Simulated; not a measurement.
This guess for LaLu3O6 is about to be relaxed.

```xyz
10
Lattice="3.8670 0.0000 0.0000 0.0000 6.0219 0.0000 0.0000 0.0000 6.6978" Properties=species:S:1:pos:R:3 pbc="T T T"
La    1.9335    4.5164    5.5815
Lu    1.9335    1.5055    1.1163
Lu    0.0000    1.5055    4.4652
Lu    0.0000    4.5164    2.2326
O     0.4834    0.0000    0.8372
O     2.4169    0.0000    4.1861
O     2.4169    0.0000    2.5117
O     0.4834    0.0000    5.8606
O     2.9002    0.0000    0.0000
O     0.9667    0.0000    3.3489
```

Level of theory: DFT PBE, scalar-relativistic, plane waves, PAW. Cutoff 420 eV, Gaussian smearing, Γ-centred meshes. Cell and atoms relax first on a coarse mesh and then on a converged one. In between, the cell is made exact in the group found at 0.06 Å. The steps can't lower the symmetry of their start. No spin polarisation.

A guess keeps its type if space group and coordination stay and the shape of the cell changes little (axis ratios within about 15 %, angles within 6°); the volume may change.

**Question.** Does this structure survive the relaxation?

**Answer.** It doesn't keep its type. The symmetry goes from P1 (No. 1) to Pm (No. 6). The volume per atom stays near 15.5 Å³. The shortest distance goes from 1.67 Å (O–O) to 2.09 Å (Lu–O). Counting neighbours within 15 % of an atom's shortest distance, the start has La 3, Lu 3, O 2 and the end La 4, Lu 4/6, O 2/3/4. In detail, at the end La is surrounded by 2 O at 2.22 Å, 3 O at 2.44–2.57 Å, 1 O at 3.42 Å, 2 La at 3.71 Å, 4 O at 3.83–3.89 Å and 8 Lu at 3.86–3.95 Å; Lu on its first site is surrounded by 4 O at 2.09–2.21 Å, 1 O at 2.62 Å, 1 O at 3.41 Å, 2 O at 3.64 Å, 6 Lu at 3.69–3.83 Å and 4 La at 3.86 Å; around O on its first site lie 3 Lu at 2.21–2.26 Å and 1 Lu at 2.62 Å; 7 more sites not described.

```xyz
10
Lattice="4.1346 0.0000 0.0000 0.0000 3.7077 0.0000 -0.1029 0.0000 10.1305" Properties=species:S:1:pos:R:3 pbc="T T T"
La    2.8791    1.8539    1.8025
Lu    0.7117    0.0000    9.2479
Lu    0.8400    0.0000    4.5970
Lu    2.9100    1.8539    6.7156
O     3.0214    0.0000    8.0100
O     0.8732    1.8539    3.2430
O     0.8455    1.8539    6.1240
O     3.7129    0.0000    0.9076
O     1.4053    1.8539    9.9179
O     2.9081    0.0000    5.1524
```

Formation energies are uncorrected and refer to the elements' standard structures at the same level (O₂ as a molecule).

**Question.** At what energy does it end?

**Answer.** −3.331 eV/atom. Whether it is stable depends on the other phases of the system, which aren't compared here.

The last run used a 6×6×4 mesh (in the run's order of axes) for its 10-atom cell and Gaussian smearing of 0.02 eV. A structure relaxed within its symmetry needn't be a true minimum.

In counts of neighbours, a slash parts the counts of unlike sites.

Wall time of the runs with 10 atoms in the input, where recorded: PBE single point, 27 s; PBE cell relaxation (3 runs), 34 s to 29 min each. They ran on 4 threads of Intel Xeon at 2.5 GHz (Skylake/Cascade Lake). Launch command: `dft run input.yaml --threads 4 --pin off --max-ram 8192MiB --backend cpu --events-out ev --progress --plain --runs-dir out`. This isn't a like-for-like benchmark. The hosts were shared, so the times are rough. The program was a development build.
